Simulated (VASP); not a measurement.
# TePb (Fm-3m) in VASP: notebook

TePb is run at these levels: r2SCAN+D3(BJ); tasks: single point.

Everything below comes from runs of VASP 6.6.1. Logs are shortened: lines on timing, memory, paths and dates and some standing lists are left out, and cuts for length are marked.

**The experiment to reproduce.**

From a printed reference work, monograph, for a bulk crystal of TePb at 4.2 K: band gap 0.19 eV (direct).

The runs below are set against these values where they give the same quantity.

## (1) The cell of the first run

It takes space group Fm-3m (No. 225, cubic). Conventional cell: a = 6.577 Å, b = 6.577 Å, c = 6.577 Å, α = 90.00°, β = 90.00°, γ = 90.00°. Te (site symmetry m-3m) has 6 Pb at 3.29 Å within 4.3 Å. Within 4.3 Å of Pb (site symmetry m-3m) lie 6 Te at 3.29 Å.

## (2) Single point, r2SCAN+D3(BJ) (35.56 Å³/atom)

POSCAR

```
TePb
1.0
    0.0000000000      3.2883394564      3.2883394564
    3.2883394564      0.0000000000      3.2883394564
    3.2883394564      3.2883394564      0.0000000000
Te Pb
1 1
Direct
    0.5000000000      0.5000000000      0.5000000000
    0.0000000000      0.0000000000      0.0000000000
```

INCAR.step1

```
  PREC = Accurate
  ENCUT = 550
  ISMEAR = 0
  SIGMA = 0.05
  LREAL = F
  LASPH = T
  NELM = 120
  NBANDS = 17
  GGA = PE
  ALGO = Normal
  EDIFF = 1E-5
  LWAVE = T
  LCHARG = F
  GGA_COMPAT = F
```

INCAR.step2

```
  PREC = Accurate
  ENCUT = 550
  EDIFF = 1E-6
  ISMEAR = 0
  SIGMA = 0.05
  LREAL = F
  LASPH = T
  NELM = 120
  ALGO = Normal
  ISIF = 2
  LWAVE = F
  LCHARG = T
  METAGGA = R2SCAN
  LMIXTAU = T
  IVDW = 12
  VDW_S6 = 1.0
  VDW_S8 = 0.78981345
  VDW_A1 = 0.49484001
  VDW_A2 = 5.73083694
  LELF = T
  LVHAR = T
  NBANDS = 17
  ISTART = 1
  GGA_COMPAT = F
```

KPOINTS

```
Automatic mesh
0
Gamma
  10 10 10
```

Potentials or basis: VASP PAW PBE potentials, release 64 (Te, Pb_d).

Launch:

```bash
cat potpaw_PBE.64/Te/POTCAR potpaw_PBE.64/Pb_d/POTCAR > POTCAR
cp INCAR.step1 INCAR
mpirun -np 1 vasp_std > vasp.out
cp INCAR.step2 INCAR
mpirun -np 1 vasp_std > vasp.out
```

OUTCAR:

```text
PREC = Accurate
   ENCUT = 550
   EDIFF = 1E-6
   ISMEAR = 0
   LREAL = F
   LASPH = T
   NELM = 120
   ISIF = 2
   METAGGA = R2SCAN
   IVDW = 12
   ISTART = 1
 IVDW          = 12

 ion  position               nearest neighbor table
   1  0.500  0.500  0.500-   2 3.29   2 3.29   2 3.29   2 3.29   2 3.29   2 3.29
   2  0.000  0.000  0.000-   1 3.29   1 3.29   1 3.29   1 3.29   1 3.29   1 3.29

  LATTYP: Found a face centered cubic cell.
 ALAT       =     6.5766789128

  Lattice vectors:

 A1 = (   0.0000000000,   3.2883394564,   3.2883394564)
 A2 = (   3.2883394564,   0.0000000000,   3.2883394564)
 A3 = (   3.2883394564,   3.2883394564,   0.0000000000)

Analysis of symmetry for initial positions (statically):
=====================================================================
 Subroutine PRICEL returns:
 Original cell was already a primitive cell.

 Routine SETGRP: Setting up the symmetry group for a
 face centered cubic supercell.

 Subroutine GETGRP returns: Found 48 space group operations
 (whereof 48 operations were pure point group operations)
 out of a pool of 48 trial point group operations.

The static configuration has the point symmetry O_h .

Analysis of symmetry for dynamics (positions and initial velocities):
=====================================================================
 Subroutine PRICEL returns:
 Original cell was already a primitive cell.

 Routine SETGRP: Setting up the symmetry group for a
 face centered cubic supercell.

 Subroutine GETGRP returns: Found 48 space group operations
 (whereof 48 operations were pure point group operations)
 out of a pool of 48 trial point group operations.

The dynamic configuration has the point symmetry O_h .

 Subroutine INISYM returns: Found 48 space group operations
 (whereof 48 operations are pure point group operations),
 and found     1 'primitive' translations

----------------------------------------------------------------------------------------

                                     Primitive cell

  volume of cell :      71.1148

  direct lattice vectors                    reciprocal lattice vectors
     0.000000000  3.288339456  3.288339456    -0.152052428  0.152052428  0.152052428
     3.288339456  0.000000000  3.288339456     0.152052428 -0.152052428  0.152052428
     3.288339456  3.288339456  0.000000000     0.152052428  0.152052428 -0.152052428

  length of vectors
     4.650414257  4.650414257  4.650414257     0.263362532  0.263362532  0.263362532

  position of ions in fractional coordinates (direct lattice)
     0.500000000  0.500000000  0.500000000
     0.000000000  0.000000000  0.000000000

  ion indices of the primitive-cell ions
   primitive index   ion index
                 1           1
                 2           2

----------------------------------------------------------------------------------------

 KPOINTS: Automatic mesh

Automatic generation of k-mesh.
 Grid dimensions read from file:
 generate k-points for:   10   10   10

 Generating k-lattice:

  Cartesian coordinates                     Fractional coordinates (reciprocal lattice)
    -0.015205243  0.015205243  0.015205243     0.100000000  0.000000000  0.000000000
     0.015205243 -0.015205243  0.015205243     0.000000000  0.100000000  0.000000000
     0.015205243  0.015205243 -0.015205243     0.000000000  0.000000000  0.100000000

  Length of vectors
     0.026336253  0.026336253  0.026336253

  Shift w.r.t. Gamma in fractional coordinates (k-lattice)
     0.000000000  0.000000000  0.000000000

 Subroutine IBZKPT returns following result:
 ===========================================

 Found     47 irreducible k-points:

 Following reciprocal coordinates:
            Coordinates               Weight
  0.000000  0.000000  0.000000      1.000000
  0.100000  0.000000  0.000000      8.000000
  0.200000  0.000000  0.000000      8.000000
  0.300000  0.000000  0.000000      8.000000
  0.400000  0.000000  0.000000      8.000000
  0.500000  0.000000  0.000000      4.000000
[... 16 lines left out ...]
  0.300000  0.300000  0.000000      6.000000
  0.400000  0.300000  0.000000     24.000000
 [... further k-points ...]
   k-points           NKPTS =     47   k-points in BZ     NKDIM =     47   number of bands    NBANDS=     17
   number of dos      NEDOS =    301   number of ions     NIONS =      2
   total plane-waves  NPLWV =  46656
   dimension x,y,z NGX =    36 NGY =   36 NGZ =   36
   dimension x,y,z NGXF=    72 NGYF=   72 NGZF=   72
   ions per type =               1   1
   NGX,Y,Z   is equivalent  to a cutoff of  12.87, 12.87, 12.87 a.u.
   NGXF,Y,Z  is equivalent  to a cutoff of  25.74, 25.74, 25.74 a.u.
 SYSTEM =  unknown system
   PREC   = accura    normal or accurate (medium, high low for compatibility)
   ISTART =      1    job   : 0-new  1-cont  2-samecut
   ICHARG =      0    charge: 1-file 2-atom 10-const
   ISPIN  =      1    spin polarized calculation?
   LNONCOLLINEAR =      F non collinear calculations
   LSORBIT =      F    spin-orbit coupling
   LASPH  =      T    aspherical Exc in radial PAW
   ENCUT  =  550.0 eV  40.42 Ry    6.36 a.u.   8.89  8.89  8.89*2*pi/ulx,y,z
   NELM   =    120;   NELMIN=  2; NELMDL=  0     # of ELM steps
   EDIFF  = 0.1E-05   stopping-criterion for ELM
   LREAL  =      F    real-space projection
   EDIFFG = 0.1E-04   stopping-criterion for IOM
   NSW    =      0    number of steps for IOM
   IBRION =     -1    ionic relax: 0-MD 1-quasi-New 2-CG
   NFREE  =      0    steps in history (QN), initial steepest desc. (CG)
   ISIF   =      2    stress and relaxation
   ISYM   =      2    0-nonsym 1-usesym 2-fastsym
   POTIM  = 0.5000    time-step for ionic-motion
   TEBEG  =    0.0;   TEEND  =   0.0 temperature during run
   PSTRESS=    0.0 pullay stress
   NELECT =      20.0000    total number of electrons
   NUPDOWN=      -1.0000    fix difference up-down
   EMIN   =  10.00;   EMAX   =-10.00  energy-range for DOS
   EFERMI =   0.00;   METHOD = LEGACY
   ISMEAR =     0;   SIGMA  =   0.05  broadening in eV -4-tet -1-fermi 0-gaus
   EFERMI_NEDOS =   21; number of points for ismear=-14 and -15
   IALGO  =     38    algorithm
   IMIX   =      4    mixing-type and parameters
     AMIX     =   0.40;   BMIX     =  1.00
     AMIX_MAG =   1.60;   BMIX_MAG =  1.00
  volume/ion in A,a.u.               =      35.56       239.95
  Fermi-wavevector in a.u.,A,eV,Ry     =   1.072585  2.026891 15.652653  1.150438
  Thomas-Fermi vector in A             =   2.208359
   LORBIT       =      0    0 simple, 1 ext, 2 COOP (PROOUT), +10 PAW based schemes
   METAGGA = R2SCAN    functional components
   LHFCALC =     F    Hartree Fock is set to
   AEXX    =    0.0000 exact exchange contribution
   IVDW    =    12    specifies the selected vdW correction
   LEPSILON=     F    determine dielectric tensor
   LRPA    =     F    only Hartree local field effects (RPA)
 non-spin polarized calculation
 Gauss-broadening in eV      SIGMA  =   0.05
  energy-cutoff  :      550.00
  volume of cell :       71.11
 maximum number of plane-waves:      2102
   NGX = 17   NGY = 17   NGZ = 17

 number of electron      19.9999998 magnetization

 Free energy of the ion-electron system (eV)
  ---------------------------------------------------
  ext. energy  EPLUGINS =         0.00000000
  ---------------------------------------------------
  free energy    TOTEN  =       -82.70331557 eV

  energy without entropy =      -82.70331557  energy(sigma->0) =      -82.70331557

 E-fermi :   5.0764     XC(G=0):  -9.5634

 val. band max:        4.8263589335   @ k =   0.5000   0.0000   0.0000
 cond. band min:       5.9562456670   @ k =   0.5000   0.0000   0.0000
 fundamental gap:      1.1298867335
 Fermi energy:         5.0764243989

 k-point     1 :       0.0000    0.0000    0.0000
  band No.  band energies     occupation
      1     -12.4578      2.00000
      2     -12.4578      2.00000
      3     -12.4503      2.00000
      4     -12.4503      2.00000
      5     -12.4503      2.00000
      6      -7.2343      2.00000
[... 9 lines left out ...]
     16      11.1419      0.00000
     17      12.7951      0.00000

 k-point     2 :       0.1000    0.0000    0.0000
  band No.  band energies     occupation
      1     -12.4588      2.00000
      2     -12.4588      2.00000
      3     -12.4500      2.00000
      4     -12.4492      2.00000
      5     -12.4492      2.00000
      6      -7.1504      2.00000
[... 9 lines left out ...]
     16      11.3304      0.00000
     17      13.4183      0.00000

 k-point     3 :       0.2000    0.0000    0.0000
  band No.  band energies     occupation
      1     -12.4619      2.00000
      2     -12.4619      2.00000
      3     -12.4494      2.00000
      4     -12.4458      2.00000
      5     -12.4458      2.00000
      6      -6.9055      2.00000
[... 9 lines left out ...]
     16      11.8537      0.00000
     17      14.7556      0.00000

 k-point     4 :       0.3000    0.0000    0.0000
  band No.  band energies     occupation
      1     -12.4660      2.00000
      2     -12.4660      2.00000
      3     -12.4487      2.00000
      4     -12.4414      2.00000
      5     -12.4414      2.00000
      6      -6.5261      2.00000
[... 9 lines left out ...]
     16      12.6732      0.00000
     17      16.0527      0.00000

 k-point     5 :       0.4000    0.0000    0.0000
  band No.  band energies     occupation
      1     -12.4693      2.00000
      2     -12.4693      2.00000
      3     -12.4482      2.00000
      4     -12.4377      2.00000
      5     -12.4377      2.00000
      6      -6.0942      2.00000
[... 9 lines left out ...]
     16      13.7266      0.00000
     17      15.5763      0.00000

 k-point     6 :       0.5000    0.0000    0.0000
  band No.  band energies     occupation
      1     -12.4706      2.00000
      2     -12.4706      2.00000
      3     -12.4480      2.00000
      4     -12.4363      2.00000
      5     -12.4363      2.00000
      6      -5.8610      2.00000
[... 9 lines left out ...]
     16      14.5550      0.00000
     17      14.5550      0.00000

 k-point     7 :       0.1000    0.1000    0.0000
  band No.  band energies     occupation
      1     -12.4612      2.00000
      2     -12.4570      2.00000
      3     -12.4510      2.00000
      4     -12.4484      2.00000
      5     -12.4484      2.00000
      6      -7.1227      2.00000
[... 9 lines left out ...]
     16      11.6576      0.00000
     17      13.0461      0.00000

 k-point     8 :       0.2000    0.1000    0.0000
  band No.  band energies     occupation
      1     -12.4653      2.00000
      2     -12.4577      2.00000
      3     -12.4510      2.00000
      4     -12.4461      2.00000
      5     -12.4453      2.00000
      6      -6.9320      2.00000
[... 9 lines left out ...]
     16      12.2485      0.00000
     17      13.7771      0.00000
[... 203 lines left out ...]
      1     -12.4832      2.00000
      2     -12.4626      2.00000
      3     -12.4481      2.00000
      4     -12.4385      2.00000
      5     -12.4345      2.00000
      6      -5.8049      2.00000
[... 9 lines left out ...]
     16      14.8463      0.00000
     17      15.4618      0.00000

 k-point    20 :      -0.4000    0.2000    0.0000
  band No.  band energies     occupation
      1     -12.4798      2.00000
      2     -12.4659      2.00000
      3     -12.4452      2.00000
      4     -12.4395      2.00000
      5     -12.4359      2.00000
      6      -5.7306      2.00000
[... 9 lines left out ...]
     16      13.7201      0.00000
     17      16.1163      0.00000

 k-point    21 :      -0.3000    0.2000    0.0000
  band No.  band energies     occupation
      1     -12.4737      2.00000
      2     -12.4675      2.00000
      3     -12.4453      2.00000
      4     -12.4398      2.00000
      5     -12.4392      2.00000
      6      -6.0169      2.00000
[... 9 lines left out ...]
     16      13.9521      0.00000
     17      15.0999      0.00000

 k-point    22 :      -0.2000    0.2000    0.0000
  band No.  band energies     occupation
      1     -12.4672      2.00000
      2     -12.4672      2.00000
      3     -12.4475      2.00000
      4     -12.4428      2.00000
      5     -12.4402      2.00000
      6      -6.4052      2.00000
[... 9 lines left out ...]
     16      13.9235      0.00000
     17      14.4634      0.00000

 k-point    23 :       0.3000    0.3000    0.0000
  band No.  band energies     occupation
      1     -12.4880      2.00000
      2     -12.4552      2.00000
      3     -12.4519      2.00000
      4     -12.4370      2.00000
      5     -12.4370      2.00000
      6      -6.3244      2.00000
[... 9 lines left out ...]
     16      14.1717      0.00000
     17      14.6118      0.00000

 k-point    24 :       0.4000    0.3000    0.0000
  band No.  band energies     occupation
      1     -12.4946      2.00000
      2     -12.4551      2.00000
      3     -12.4525      2.00000
      4     -12.4347      2.00000
      5     -12.4339      2.00000
      6      -6.0333      2.00000
[... 9 lines left out ...]
     16      14.9237      0.00000
     17      15.4817      0.00000

 [... further k-points ...]

------------------------ aborting loop because EDIFF is reached ----------------------------------------

 Edisp (eV)   -0.35905

 E8    (eV) :    -0.1386

  FORCE on cell =-STRESS in cart. coord.  units (eV):
  Direction    XX          YY          ZZ          XY          YZ          ZX
  --------------------------------------------------------------------------------------
  -------------------------------------------------------------------------------------
  Total      -0.65938    -0.65938    -0.65938     0.00000     0.00000    -0.00000
  in kB     -14.85539   -14.85539   -14.85539     0.00000     0.00000    -0.00000
  external pressure =      -14.86 kB  Pullay stress =        0.00 kB

 VOLUME and BASIS-vectors are now :
 -----------------------------------------------------------------------------
  energy-cutoff  :      550.00
  volume of cell :       71.11
      direct lattice vectors                 reciprocal lattice vectors
     0.000000000  3.288339456  3.288339456    -0.152052428  0.152052428  0.152052428
     3.288339456  0.000000000  3.288339456     0.152052428 -0.152052428  0.152052428
     3.288339456  3.288339456  0.000000000     0.152052428  0.152052428 -0.152052428

 POSITION                                       TOTAL-FORCE (eV/Angst)
 -----------------------------------------------------------------------------------
      3.28834      3.28834      3.28834        -0.000000      0.000000     -0.000000
      0.00000      0.00000      0.00000         0.000000     -0.000000      0.000000
 -----------------------------------------------------------------------------------
    total drift:                               -0.000000      0.000000      0.000000

  FREE ENERGIE OF THE ION-ELECTRON SYSTEM (eV)
  ---------------------------------------------------
  free  energy   TOTEN  =       -83.0623702809 eV

  energy  without entropy=      -83.0623702809  energy(sigma->0) =      -83.06237028
```

Wall time 2.6 min (1 thread of Intel Xeon 8481C, shared host); peak memory 0.26 GiB.

Results:

```yaml
Free_energy: -83.0624 eV
Pressure: -1.5 GPa
Band_gap_on_the_k_mesh: 1.13 eV
Dispersion_energy_per_atom: -0.180 eV
```

Caveat: the PAW data sets were made with another functional, which shifts forces and pressure a little; spin-orbit coupling is left out, which moves the levels of the heavy elements. A k mesh can miss the band edges.

## (3) Single point, r2SCAN+D3(BJ) (34.19 Å³/atom)

This run uses another cell than the first one, of 34.19 Å³/atom.

POSCAR

```
TePb
1.0
    0.0000000000      3.2456289149      3.2456289149
    3.2456289149      0.0000000000      3.2456289149
    3.2456289149      3.2456289149      0.0000000000
Te Pb
1 1
Direct
    0.5000000000      0.5000000000      0.5000000000
    0.0000000000      0.0000000000      0.0000000000
```

INCAR.step1

```
PREC = Accurate
ENCUT = 550
ISMEAR = 0
SIGMA = 0.05
LREAL = F
LASPH = T
NELM = 120
NBANDS = 17
GGA = PE
ALGO = Normal
EDIFF = 1E-5
LWAVE = T
LCHARG = F
GGA_COMPAT = F
```

INCAR.step2

```
PREC = Accurate
ENCUT = 550
EDIFF = 1E-6
ISMEAR = 0
SIGMA = 0.05
LREAL = F
LASPH = T
NELM = 120
ALGO = Normal
ISIF = 2
LWAVE = F
LCHARG = T
METAGGA = R2SCAN
LMIXTAU = T
IVDW = 12
VDW_S6 = 1.0
VDW_S8 = 0.78981345
VDW_A1 = 0.49484001
VDW_A2 = 5.73083694
LELF = T
LVHAR = T
NBANDS = 17
ISTART = 1
GGA_COMPAT = F
```

KPOINTS is that of step 2.

Potentials or basis: VASP PAW PBE potentials, release 64 (Te, Pb_d).

Launch:

```bash
cat potpaw_PBE.64/Te/POTCAR potpaw_PBE.64/Pb_d/POTCAR > POTCAR
cp INCAR.step1 INCAR
mpirun -np 1 vasp_std > vasp.out
cp INCAR.step2 INCAR
mpirun -np 1 vasp_std > vasp.out
```

Wall time 2.2 min (1 thread of Intel Xeon 8481C, shared host); peak memory 0.26 GiB.

It converged, with:

```
Free energy                : -83.0753 eV
Pressure                   : 0.0 GPa
Band gap on the k mesh     : 1.05 eV
Dispersion energy per atom : -0.186 eV
```

Levels at points of the mesh, in eV from the valence-band top:
| k point | band 8 | band 9 | band 10 | band 11 | band 12 | band 13 |
| --- | --- | --- | --- | --- | --- | --- |
| (0.00, 0.00, 0.00) | -1.44 | -1.44 | -1.44 | 4.34 | 4.34 | 4.34 |
| (0.50, 0.00, 0.00) | -0.97 | -0.97 | 0.00 | 1.05 | 1.45 | 1.45 |
| (0.50, 0.50, 0.00) | -4.58 | -2.89 | -2.89 | 3.64 | 5.78 | 5.78 |

Caveat: the PAW data sets were made with another functional, which shifts forces and pressure a little; spin-orbit coupling is left out, which moves the levels of the heavy elements.

## (4) How close it comes

Step 3. Measured gap of TePb: 0.19 eV (direct; 4.2 K; a printed reference work, monograph). This calculation gives 1.05 eV (+0.86 eV). Spin-orbit coupling on Pb, Te is left out. The value is that of r2SCAN+D3(BJ) on a finite k mesh, which can miss the band edges, without temperature or zero-point motion.
